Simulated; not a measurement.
Suppose In2Se3 takes space group Cmmm (No. 65), with In on 2a and 2d; Se on 2c and 4j.

Theory: DFT PBE, scalar-relativistic, plane waves, PAW. Cutoff 420 eV, Γ-centred mesh, Gaussian smearing, no spin polarisation.

Energies over the elements count from the elements' standard structures at the same level, with no fitted energy shifts.

Question: Give the relaxed lattice parameters and positions.

Answer:

Space group Cmmm (No. 65). a = 5.543 Å, b = 10.992 Å, c = 6.018 Å, α = 90.00°, β = 90.00°, γ = 90.00°
```json
{"atom": "In", "site": "2a", "symmetry": "mmm", "x": "0.0000", "y": "0.0000", "z": "0.0000"}
{"atom": "In", "site": "2d", "symmetry": "mmm", "x": "0.0000", "y": "0.0000", "z": "0.5000"}
{"atom": "Se", "site": "2c", "symmetry": "mmm", "x": "0.5000", "y": "0.0000", "z": "0.5000"}
{"atom": "Se", "site": "4j", "symmetry": "m2m", "x": "0.0000", "y": "0.7496", "z": "0.5000"}
```

In on its first site is surrounded by 2 In at 3.01 Å; In on its second site is surrounded by 4 Se at 2.75–2.77 Å and 2 In at 3.01 Å; Se on a site of symmetry mmm is surrounded by 2 Se at 2.74 Å and 2 In at 2.77 Å; Se on a site of symmetry m2m is surrounded by 3 Se at 2.74–2.77 Å and 1 In at 2.75 Å. Another local minimum with the same sites may exist.

Question: Where does its energy lie, and is it a metal?

Answer: The formation energy is +0.08 eV/atom and the gap on the 8×8×6 mesh of the 5-atom cell is 0 eV (a metal). The separate elements lie lower, so it is unstable against them.

The last run used Gaussian smearing of 0.10 eV. The cell is a metal run without spin; a magnetic state may lie lower. The reference form of Se is held partly by dispersion forces, which this level lacks. Symmetry constrained the relaxation, so the result can be a saddle point.

Wall-clock times with 5 atoms in the input, where recorded: PBE single point, 5 s; PBE cell relaxation (2 runs), 92 s to 2 min each. They ran on one thread of AMD EPYC 7R13 (Zen 3). Launch command: `dft run input.yaml --threads 1 --pin off --max-ram 2560MiB --backend cpu --events-out ev --progress --plain --runs-dir out`. The times give a sense of scale, and aren't a controlled comparison. The hosts were shared with other jobs. The program was a development build.
